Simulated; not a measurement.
The calculation used DFT PBE, scalar-relativistic, plane waves, PAW. Settings: cutoff 420 eV, Γ-centred meshes spaced at most about 0.3 Å⁻¹, and about 0.25 Å⁻¹ or finer for metals (2π included), Gaussian smearing. No spin polarisation.

These are static total energies at zero pressure.

Two relaxed structures of RbAs4:

A.

```
CELL_PARAMETERS angstrom
3.76177 -4.89073 0.00000
3.76177 4.89073 0.00000
0.00000 0.00000 4.77051
ATOMIC_POSITIONS crystal
Rb 0.00000 0.00000 0.00000
As 0.62031 0.37969 0.00000
As 0.37969 0.62031 0.00000
As 0.65481 0.65481 0.50000
As 0.34519 0.34519 0.50000
```

B.

```
CELL_PARAMETERS angstrom
2.02356 1.16830 9.70889
-2.02356 1.16830 9.70889
0.00000 -2.33660 9.70889
ATOMIC_POSITIONS crystal
Rb 0.00000 0.00000 0.00000
As 0.42502 0.42502 0.42502
As 0.79694 0.79694 0.79694
As 0.20306 0.20306 0.20306
As 0.57498 0.57498 0.57498
```

Question: Which would you expect to be lower, and how large is the difference?

Answer: B is lower, by 194 meV/atom. A has space group Cmmm (No. 65), 35.1 Å³/atom and no gap on its mesh; B has space group R-3m (No. 166), 27.5 Å³/atom and no gap. Counting As atoms around Rb (those within 1.25 times the shortest such distance or 1.15 times the sum of covalent radii), A has Rb 10 and B has Rb 6. A holds As–As pairs (shortest 2.33 Å); B holds As–As nets (shortest 2.59 Å). In A, Rb has 6 As at 3.53–3.71 Å and 4 As at 3.94 Å; As on a site of symmetry m2m has 1 As at 2.35 Å, 4 As at 2.90 Å, 1 Rb at 3.71 Å and 2 Rb at 3.94 Å; around As on a site of symmetry 2mm lie 1 As at 2.33 Å, 4 As at 2.90 Å and 2 Rb at 3.53 Å. In B, Rb has 6 As at 3.55 Å and 6 Rb at 4.05 Å; As on its first site has 3 As at 2.59 Å and 3 Rb at 3.55 Å; around As on its second site lie 3 As at 2.59 Å and 3 As at 3.15 Å. Both come from invented guesses.

No dispersion correction is applied, so the spacing and binding between layers, chains or molecules are poorly described (R-3m), and this can change margins and order among such cells. In Cmmm, R-3m an odd number of electrons in the primitive cell allows no gap without spin; a larger cell or a magnetic state could open one. Cells relaxed within their symmetry can be saddle points.
